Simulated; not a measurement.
Computed with DFT PBE, scalar-relativistic, plane waves, PAW. All cells share a 420 eV cutoff and Γ-centred k meshes spaced at most about 0.3 Å⁻¹ (about 0.25 or finer for metals, 2π included). No spin polarisation.

Temperature and zero-point effects are left out.

Two relaxed structures of GaSn₄S₃:

A.

```xyz
8
Lattice="4.0987 0.0000 0.0000 0.0000 4.0987 0.0000 0.0000 0.0000 11.6674" Properties=species:S:1:pos:R:3 pbc="T T T"
Ga    2.0494    2.0494    0.0000
Sn    2.0494    2.0494    2.9125
Sn    2.0494    2.0494    8.7549
Sn    0.0000    0.0000    0.0000
Sn    0.0000    0.0000    5.8337
S     2.0494    2.0494    5.8337
S     0.0000    0.0000    8.7081
S     0.0000    0.0000    2.9593
```

B.

```xyz
16
Lattice="4.1098 0.0000 0.0000 0.0000 4.1098 0.0000 0.0000 0.0000 24.2791" Properties=species:S:1:pos:R:3 pbc="T T T"
Ga    0.0000    2.0549    1.4182
Ga    2.0549    0.0000   22.8610
Sn    0.0000    2.0549   10.7274
Sn    0.0000    2.0549    4.4755
Sn    0.0000    2.0549   22.8138
Sn    0.0000    2.0549   16.9252
Sn    2.0549    0.0000   19.8037
Sn    2.0549    0.0000   13.5518
Sn    2.0549    0.0000    7.3539
Sn    2.0549    0.0000    1.4654
S     0.0000    2.0549    7.1352
S     0.0000    2.0549   19.5937
S     0.0000    2.0549   13.3646
S     2.0549    0.0000   17.1439
S     2.0549    0.0000    4.6854
S     2.0549    0.0000   10.9145
```

Question: Which would you expect to be lower, and how large is the difference?

Answer: B is lower, by 32 meV/atom. A has space group P4/mmm (No. 123), 24.5 Å³/atom and no gap on its mesh; B has space group P4/nmm (No. 129), 25.6 Å³/atom and no gap. Counting S atoms around Ga and Sn (those within 1.25 times the shortest such distance or 1.15 times the sum of covalent radii; the shortest distance is added where it is long for a bond; a slash parts the counts of unlike sites), A has Ga 8 from 4.1 Å, Sn 2 from 3.0 Å/5 from 2.9 Å/6 and B has Ga 4 from 4.4 Å, Sn 1 from 3.2 Å/1+4. Both come from invented guesses. The lowest form computed isn't among them: it has space group Pm-3m (No. 221), 24.3 Å³/atom and lies 13 meV/atom below the best shown.

No dispersion correction is applied, so the spacing and binding between layers, chains or molecules are poorly described (P4/nmm), and this can change margins and order among such cells. In P4/mmm an odd number of electrons in the primitive cell allows no gap without spin; a larger cell or a magnetic state could open one. Cells relaxed within their symmetry can be saddle points. Some structure types and database cells were kept out of the candidates from the start, so a known form may be missing.
